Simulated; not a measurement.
Theory: DFT PBE, scalar-relativistic, plane waves, PAW. All cells share a 420 eV cutoff and Γ-centred k meshes spaced at most about 0.3 Å⁻¹ (about 0.25 or finer for metals, 2π included). Spin is collinear.

These are static total energies at zero pressure.

Two forms of RbN were relaxed alike.

A. (parallel moments up to 1.8 μB)

```
Rb N
1.0
    -2.13841    2.13841    3.12333
     2.13841   -2.13841    3.12333
     2.13841    2.13841   -3.12333
Rb N
1 1
Direct
  0.50000 0.50000 0.00000
  0.00000 0.00000 0.00000
```

B. (parallel moments up to 1.8 μB)

```
Rb N
1.0
     4.15580    2.39935    3.49700
    -4.15580    2.39935    3.49700
     0.00000   -4.79871    3.49700
Rb N
3 3
Direct
  0.00000 0.00000 0.50000
  0.50000 0.00000 0.00000
  0.00000 0.50000 0.00000
  0.50000 0.50000 0.00000
  0.00000 0.50000 0.50000
  0.50000 0.00000 0.50000
```

Question: Which form is favoured at zero pressure, and by what margin per atom?

Answer: A is lower, by 265 meV/atom. A has space group I4/mmm (No. 139), 28.6 Å³/atom and no gap on its mesh; B has space group R-3m (No. 166), 34.9 Å³/atom and no gap. Counting N atoms around Rb (those within 1.25 times the shortest such distance or 1.15 times the sum of covalent radii, 1.27 where that leaves under three), A has Rb 6 and B has Rb 4. The denser one is the lower, and pressure would at first widen the difference. Even the lower one lies +1.45 eV/atom against the reference forms of the elements (uncorrected), so neither is stable at this level. In A, around Rb lie 6 N at 3.02–3.12 Å; N is surrounded by 6 Rb at 3.02–3.12 Å. In B, around Rb lie 4 N at 2.97 Å; around N lie 4 Rb at 2.97 Å. Both come from invented guesses.

Another magnetic order may lie lower. Cells relaxed within their symmetry can be saddle points.
